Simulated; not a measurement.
All numbers below come from DFT PBE, scalar-relativistic, plane waves, PAW. All cells share a 420 eV cutoff and Γ-centred k meshes spaced at most about 0.3 Å⁻¹ (about 0.25 or finer for metals, 2π included). No spin polarisation.

All energies are static (0 K, no zero-point motion).

Two forms of AsPb₄ were relaxed alike.

A.

```
As Pb
1.0
    -3.68055    3.68055    3.14281
     3.68055   -3.68055    3.14281
     3.68055    3.68055   -3.14281
As Pb
1 4
Direct
  0.00000 0.00000 0.00000
  0.71699 0.71699 0.43398
  0.28301 0.28301 0.56602
  0.28301 0.71699 0.00000
  0.71699 0.28301 0.00000
```

B.

```
As Pb
1.0
    -3.50743    3.50743    3.50743
     3.50743   -3.50743    3.50743
     3.50743    3.50743   -3.50743
As Pb
1 4
Direct
  0.00000 0.00000 0.00000
  0.50000 0.50000 0.50000
  0.50000 0.00000 0.00000
  0.00000 0.00000 0.50000
  0.00000 0.50000 0.00000
```

Task: Which would you expect to be lower, and how large is the difference?

Result: B is lower, by 49 meV/atom. A has space group I4/mmm (No. 139), 34.1 Å³/atom and no gap on its mesh; B has space group Im-3m (No. 229), 34.5 Å³/atom and no gap. Counting Pb atoms around As (those within 1.25 times the shortest such distance or 1.15 times the sum of covalent radii), A has As 4 and B has As 8. Even the lower one lies +0.20 eV/atom against the reference forms of the elements (uncorrected), so neither is stable at this level. In A, As is surrounded by 4 Pb at 2.95 Å and 8 Pb at 3.87 Å; Pb has 1 As at 2.95 Å, 4 Pb at 3.19–3.22 Å and 2 As at 3.87 Å. In B, around As lie 8 Pb at 3.04 Å; Pb has 2 As at 3.04 Å and 6 Pb at 3.51 Å. Both come from invented guesses.

These runs have no spin–orbit coupling, which can matter for Pb. Cells relaxed within their symmetry can be saddle points.
